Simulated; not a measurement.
Computed with an electronic-structure code, DFT PBE, scalar-relativistic, plane waves, PAW. Settings: cutoff 420 eV, Γ-centred meshes spaced at most about 0.3 Å⁻¹, and about 0.25 Å⁻¹ or finer for metals (2π included), Gaussian smearing. Spin is collinear in cells that carry moments; the others ran without spin or lost their moments.

All energies are static (0 K, no zero-point motion).

Question: Order these relaxed structures of NbTe4Mo by energy, lowest first, with the energy over the lowest of them.
A. (parallel moments up to 0.3 μB) Space group P-6m2 (No. 187), hexagonal, a = 3.616 Å, c = 17.156 Å. Nb has 6 Te at 2.81 Å; around Te on its first site lie 3 Mo at 2.75 Å; around Te on its second site lie 3 Nb at 2.81 Å; around Mo lie 6 Te at 2.75 Å.
B. (no moments) Space group P-3m1 (No. 164), trigonal, a = 3.593 Å, c = 15.559 Å. Nb is surrounded by 6 Te at 2.81 Å; around Te on its first site lie 3 Nb at 2.81 Å; Te on its second site has 3 Mo at 2.76 Å; Mo is surrounded by 6 Te at 2.76 Å.

Answer: A (0 meV/atom), B (90 meV/atom). Counting Te atoms around Mo and Nb (those within 1.25 times the shortest such distance or 1.15 times the sum of covalent radii, 1.27 where that leaves under three): A has Nb 6, Mo 6; B has Nb 6, Mo 6. Both come from invented guesses. The lowest form computed isn't among them: it has Nb and Mo ordered on 2H molybdenite sites, space group P-6m2 (No. 187), 27.9 Å³/atom and lies 6 meV/atom below the best shown.

Weakly bound directions are ill-defined at this level, which has no dispersion term (P-6m2, P-3m1), and this can change margins and order among such cells. Spin–orbit coupling, which can matter for Te, is left out. The magnetic state reached may not be the lowest. Cells relaxed within their symmetry can be saddle points. Some structure types and database cells were kept out of the candidates from the start, so a known form may be missing.
